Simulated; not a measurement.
EuN (CsCl-type structure)

Level of theory: DFT, PBE, scalar-relativistic, collinear spin; plane waves to 420 eV with PAW datasets, Γ-centred 12×12×12 mesh, 0.05 eV Gaussian smearing; PAW files: the program's generated set soft_2.

```yaml
crystal:
  lattice:
    - [3.07309, 0.00000, 0.00000]
    - [0.00000, 3.07309, 0.00000]
    - [0.00000, 0.00000, 3.07309]
  atoms:
    - { symbol: Eu, position: [0.00000, 0.00000, 0.00000] }
    - { symbol: N, position: [0.50000, 0.50000, 0.50000] }
```

The start was a prototype's sites filled with these elements. The Crystallography Open Database lists the compound in space group Fm-3m (rock salt), so this is a trial structure.

Magnetic state: ferromagnetic, site spin moments Eu 6.36; N -0.54 μB.

Q: Which orbitals carry the states at the Fermi level, and how many states are there?

A: Within 0.1 eV of it: Eu 4f 58 %, N 2p 23 %, Eu 5d 17 % (shares among the projected shells). The Fermi level sits on a steep edge: the density of states is 2.4, 1.0 and 0.7 states/eV per cell at −0.1, 0 and +0.1 eV.

Density of states (tetrahedra, averaged over 0.4 eV; states/eV per cell of 2 atoms; energy in eV from the Fermi level; projections on Löwdin-orthogonalised atomic orbitals, summed over sites):

```csv
E,total,Eu 4f up,N 2p,Eu 4f down,Eu 5d up,Eu 5d down
-4.05,0.1,0.0,0.1,0.0,0.0,0.0
-3.65,0.5,0.0,0.3,0.0,0.1,0.1
-3.25,0.9,0.0,0.5,0.0,0.2,0.1
-2.85,1.7,0.1,1.0,0.0,0.2,0.2
-2.45,2.3,0.2,1.4,0.0,0.3,0.2
-2.05,1.5,0.2,1.0,0.0,0.2,0.1
-1.65,1.8,0.3,1.1,0.0,0.1,0.1
-1.25,2.0,0.6,1.1,0.0,0.1,0.1
-0.85,3.8,1.6,1.8,0.1,0.1,0.2
-0.45,13.1,11.9,0.8,0.0,0.2,0.0
-0.05,2.4,1.6,0.5,0.0,0.3,0.0
0.35,1.2,0.6,0.5,0.0,0.1,0.0
0.75,0.9,0.3,0.5,0.0,0.1,0.0
1.15,0.4,0.1,0.1,0.0,0.1,0.0
1.55,0.4,0.0,0.1,0.0,0.2,0.1
1.95,0.6,0.0,0.1,0.0,0.3,0.1
2.35,0.8,0.0,0.1,0.0,0.4,0.2
2.75,0.7,0.0,0.0,0.1,0.3,0.3
3.15,1.0,0.0,0.1,0.2,0.2,0.5
3.55,1.4,0.0,0.0,0.9,0.2,0.3
3.95,9.5,0.0,0.1,8.9,0.2,0.2
```

Without a U the 4f levels of Eu lie too near the Fermi level, so their share of the states there, and what hangs on it, is overstated. These numbers lack spin–orbit coupling. The run wasn't fully tested for a lower electronic state. Site moments are of spin, integrated over atomic spheres. A displaced or strained copy of the relaxed cell lay 1.5 meV/atom lower, so the structure isn't a true minimum at this level, unless the mesh, which matters in a metal, makes it so. For an f⁶ shell, the formal count of Eu here, Hund's rules give L = S = 3 and J = 0, a non-magnetic ion. Spin-polarised DFT, with or without U, favours a large spin moment instead, a known failure, so moments and magnetic energies here aren't predictions.

Cost: 4 timed runs behind this (inputs of 2 atoms) took 17 to 26 s of wall time each, on 2 threads of Arm Neoverse V1. Launch command: `dft run input.yaml --threads 2 --pin off --max-ram 2662MiB --backend cpu --events-out ev --progress --plain --runs-dir out`. The hosts were shared, so the times are rough. The program was a development build.
